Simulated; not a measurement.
input.yaml

```yaml
crystal:
  lattice:
    - [-4.1219677888, 3.8175730308, 1.7246470962]
    - [3.8175730308, -4.1219677888, 1.7246470962]
    - [2.7093329915, 2.7093329915, -2.282146653]
  atoms:
    - { symbol: Pb, position: [0.989490549, 0.010509451, 0.0] }
    - { symbol: Pb, position: [0.760509451, 0.239490549, 0.5] }
hamiltonian:
  xc: rpbe
  pseudopotentials:
    kind: paw
    paw:
      Pb: "pseudopotentials/Pb.paw"
basis:
  ecutwfc: 420
  fft_grid_basis: typed
kpoints:
  mp_grid: { grid: [19, 19, 15], shift: [0, 0, 0] }
magnetization:
  spin_polarized: false
scf:
  occupations: { method: fermi_dirac, width: 0.1 }
```

and its output:

```
Engine: dft, x86_64-unknown-linux-gnu
Pseudopotentials: kind: paw
Pseudopotential: Pb, paw, valence charge 14, recommended cutoff 420 eV (normal) 
Functional definition: RPBE
  parameter kappa = 0.804
  parameter beta = 0.06672455060314922
  exchange = rpbe_x(kappa = kappa, mu = beta*pi^2/3)
  correlation = pbe_c(beta = beta)
Crystal: 2 atoms, lattice volume = 68.682 Å³
Basis set: ecut = 420 eV, 1325 PW (Γ)
Bands: 18, of which v1, the nominal top of the filled ones, is band 14 counted from 1 (13 counted from 0)
Symmetry: 4 space group operations
Space group: C2/c (ITA 15), of the structure as read, at distance tolerance 4.1e-5 Å
k-points: 1430 of 5415
Non-local potential: Pb, projectors of the file, l = 0: 2, l = 1: 2, l = 2: 2, l = 3: 2
PAW form: soft (Blöchl's): semilocal exchange-correlation on the pseudo side does not see the compensation charge
PAW frozen core: Pb, regenerated for the run's functional, and the local potential with it (the file was generated under x = pbe(κ = 0.804, μ = 0.2195149727645171), c = pbe(β = 0.06672455060314922))
PAW one-centre angular grid: Pb, 590 points (default); XC on 64 Gauss nodes
Initial density: superposition of atomic densities (neutral atoms: chi_scale 0, normalization atom), corrected by the library's trained network
Initial wavefunctions: pseudopotential atomic-orbital guess
Functional: x = rpbe, c = pbe(β = 0.06672455060314922)
SCF iter   1: F=—  HF=-23843.242836 eV  |F-HF|=—  |Δ(HF+E_count)|=         —  Δρ=2.08e-3  dr2=2.55e-3  ethr=1.77e-3  ⟨swp⟩=6.0  Hψ=122461  notcnv=0
SCF iter   2: F=—  HF=-23843.240417 eV  |F-HF|=—  |Δ(HF+E_count)|=   2.42e-3  Δρ=7.01e-4  dr2=3.09e-4  ethr=9.11e-6  ⟨swp⟩=2.0  Hψ=55164  notcnv=0
SCF iter   3: F=—  HF=-23843.240393 eV  |F-HF|=—  |Δ(HF+E_count)|=   2.37e-5  Δρ=2.09e-4  dr2=3.17e-5  ethr=1.10e-6  ⟨swp⟩=2.0  Hψ=45628  notcnv=0
SCF iter   4: F=—  HF=-23843.240412 eV  |F-HF|=—  |Δ(HF+E_count)|=   1.90e-5  Δρ=9.85e-5  dr2=3.83e-6  ethr=1.13e-7  ⟨swp⟩=2.0  Hψ=45970  notcnv=0
iter 5 did not close the SCF: its close was put off for the readings that it lacked (scf_convergence_deferred on its scf_iter line)
SCF iter   5: F=-23843.240411 eV  HF=-23843.240411 eV  |F-HF|=6.53e-8  |Δ(HF+E_count)|=   8.64e-7  Δρ=1.00e-5  dr2=7.92e-8  ethr=1.37e-8  ⟨swp⟩=2.0  Hψ=42970  notcnv=0
SCF iter   6: F=-23843.240411 eV  HF=-23843.240411 eV  |F-HF|=3.90e-9  |Δ(HF+E_count)|=   6.93e-8  Δρ=4.16e-6  dr2=1.28e-8  ethr=2.83e-10  ⟨swp⟩=1.0  Hψ=63637  notcnv=0
SCF 1 converged in 6 iterations: F = -23843.240411 eV  dr2 = 1.28e-8
SCF converged after 6 iterations
Free energy (F): -23843.240411 eV
Harris-Foulkes:  -23843.240411 eV  (|F-HF|=3.90e-9)
Internal energy: -23843.200158 eV  (E = F + TS)
E sigma→0 (E₀):  -23843.220285 eV
Entropy (-TS):   -0.040254 eV (-20.127 meV/atom)
Fermi energy:    9.318051 eV
--- Per-component energies (eV) ---
  E_band       = -118.254349
  E_kinetic    = 575.617859
  E_local      = -2234.949273  (includes V_loc(G=0)·N_el)
  E_nonlocal   = 698.670940
  E_hartree    = 887.322264
  E_xc         = -441.052851
  E_vxc        = -262.759423  (∫ρ·V_xc dr)
  E_paw        = -20841.633474  (= ΣΔE_a)
  E_vpaw       = -669.474843  (= ΣTr[D̂ρ^β])
  E_aug_tail   = 0.000097  (compensation charges beyond the density's cutoff)
  E_ewald      = -2487.331871
  E_core_change = 0.156152  (= ΣΔE_core)
  E_smearing   = -0.040254  (= −TS)
  E_closure    = 0.000000  (closes the sum)
  Σ components = -23843.240411   (vs F -23843.240411, Δ=0.00e0)
```

Launched by

```sh
dft run input.yaml --threads 2 --pin off --max-ram 5120MiB --backend cpu --events-out ev --progress --plain --runs-dir out
```

On 2 threads of Intel(R) Xeon(R) Platinum 8488C (Sapphire Rapids) (shared host) this took about 43 s of wall time and 83 s of CPU time.
